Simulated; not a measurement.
## What a trial cell of TeF3 relaxes into

Computed with an electronic-structure code, DFT PBE, scalar-relativistic, plane waves, PAW. Cutoff 420 eV, Γ-centred k mesh, Gaussian smearing, no spin polarisation in the final step.

TeF3 was placed on the A15 structure type (Pm-3n, No. 223), with Te in place of Si, F in place of Cr, at a guessed volume.

```
Te F
1.0
     5.11931    0.00000    0.00000
     0.00000    5.11931    0.00000
     0.00000    0.00000    5.11931
Te F
2 6
Direct
  0.00000 0.00000 0.00000
  0.50000 0.50000 0.50000
  0.00000 0.50000 0.25000
  0.00000 0.50000 0.75000
  0.25000 0.00000 0.50000
  0.75000 0.00000 0.50000
  0.50000 0.75000 0.00000
  0.50000 0.25000 0.00000
```

Cell and atoms relax at zero pressure; the relaxation can't lower the symmetry of the start. After a coarse first stage the cell is made exact in the group found at 0.06 Å.

Energies over the elements count from the elements' standard structures at the same level (F₂ as a molecule), with no empirical corrections.

Task: Which crystal results?

Result: It keeps Pm-3n (No. 223). The result has the A15 structure. Conventional cell: a = 4.585 Å. Around Te lie 12 F at 2.56 Å; F is coordinated by 2 F at 2.29 Å, 4 Te at 2.56 Å and 8 F at 2.81 Å.

Space group Pm-3n (No. 223). a = 4.585 Å, b = 4.585 Å, c = 4.585 Å, α = 90.00°, β = 90.00°, γ = 90.00°
| atom | site | symmetry | x | y | z |
| --- | --- | --- | --- | --- | --- |
| Te | 2a | m-3. | 0.0000 | 0.0000 | 0.0000 |
| F | 6c | -4m.2 | 0.0000 | 0.5000 | 0.2500 |

Task: What are its volume, energy, density and gap?

Result: The volume per atom is 12.05 Å³ and the density is 6.36 g/cm³. The energy over the elements is -1.17 eV/atom and the gap on the 8×8×8 mesh is 0 eV (a metal).

The final run used a 8×8×8 mesh on its 8-atom cell and 0.10 eV smearing. The k mesh leaves about 4 meV/atom of noise in metals. Spin–orbit coupling is left out. Symmetry constrained the relaxation, so the result can be a saddle point.

Cost: 3 runs of about 0.59 core-minutes in all, on Intel Xeon 6975P-C (Granite Rapids) (shared hosts).